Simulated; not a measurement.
Computed with an electronic-structure code, DFT PBE, scalar-relativistic, plane waves, PAW. Settings: cutoff 420 eV, Γ-centred meshes spaced at most about 0.3 Å⁻¹, and about 0.25 Å⁻¹ or finer for metals (2π included), Gaussian smearing. No spin polarisation.

These are static total energies at zero pressure.

Two relaxed structures of Ba3As2:

A.

```yaml
crystal:
  lattice:
    - [4.17818, 2.41228, 7.32253]
    - [-4.17818, 2.41228, 7.32253]
    - [0.00000, -4.82455, 7.32253]
  atoms:
    - { symbol: Ba, position: [0.54375, 0.95625, 0.25000] }
    - { symbol: Ba, position: [0.25000, 0.54375, 0.95625] }
    - { symbol: Ba, position: [0.95625, 0.25000, 0.54375] }
    - { symbol: Ba, position: [0.45625, 0.04375, 0.75000] }
    - { symbol: Ba, position: [0.75000, 0.45625, 0.04375] }
    - { symbol: Ba, position: [0.04375, 0.75000, 0.45625] }
    - { symbol: As, position: [0.35447, 0.35447, 0.35447] }
    - { symbol: As, position: [0.14553, 0.14553, 0.14553] }
    - { symbol: As, position: [0.64553, 0.64553, 0.64553] }
    - { symbol: As, position: [0.85447, 0.85447, 0.85447] }
```

B.

```yaml
crystal:
  lattice:
    - [4.86490, 0.00000, 0.00000]
    - [-2.43245, 4.21313, 0.00000]
    - [0.00000, 0.00000, 21.89825]
  atoms:
    - { symbol: Ba, position: [0.33333, 0.66667, 0.90944] }
    - { symbol: Ba, position: [0.33333, 0.66667, 0.59056] }
    - { symbol: Ba, position: [0.66667, 0.33333, 0.09056] }
    - { symbol: Ba, position: [0.66667, 0.33333, 0.40944] }
    - { symbol: Ba, position: [0.33333, 0.66667, 0.25000] }
    - { symbol: Ba, position: [0.66667, 0.33333, 0.75000] }
    - { symbol: As, position: [0.00000, 0.00000, 0.15482] }
    - { symbol: As, position: [0.00000, 0.00000, 0.34518] }
    - { symbol: As, position: [0.00000, 0.00000, 0.84518] }
    - { symbol: As, position: [0.00000, 0.00000, 0.65482] }
```

Task: Which is lower in energy, and by how much?

Result: A is lower, by 116 meV/atom. A has the anti-corundum type, space group R-3c (No. 167), 44.3 Å³/atom and a gap of 0.69 eV on its mesh; B has space group P6_3/mmc (No. 194), 44.9 Å³/atom and no gap. Counting As atoms around Ba (those within 1.25 times the shortest such distance or 1.15 times the sum of covalent radii; a slash parts the counts of unlike sites), A has Ba 4 and B has Ba 3/6. In A, Ba has 4 As at 3.26–3.36 Å; around As lie 6 Ba at 3.26–3.36 Å. In B, Ba on a site of symmetry 3m is surrounded by 3 As at 3.14 Å; Ba on a site of symmetry -6m2 has 6 As at 3.50 Å; As is surrounded by 3 Ba at 3.14 Å and 3 Ba at 3.50 Å. Both come from invented guesses. The lowest form computed isn't among them: it has space group P-3m1 (No. 164), 38.5 Å³/atom and lies 5 meV/atom below the best shown.

Kohn–Sham gaps at this level usually fall short of measured ones. The zero gap of P6_3/mmc may come from the functional, which often closes small gaps. Cells relaxed within their symmetry can be saddle points. Some types were kept out of the candidates beforehand, so the set may lack a known form.
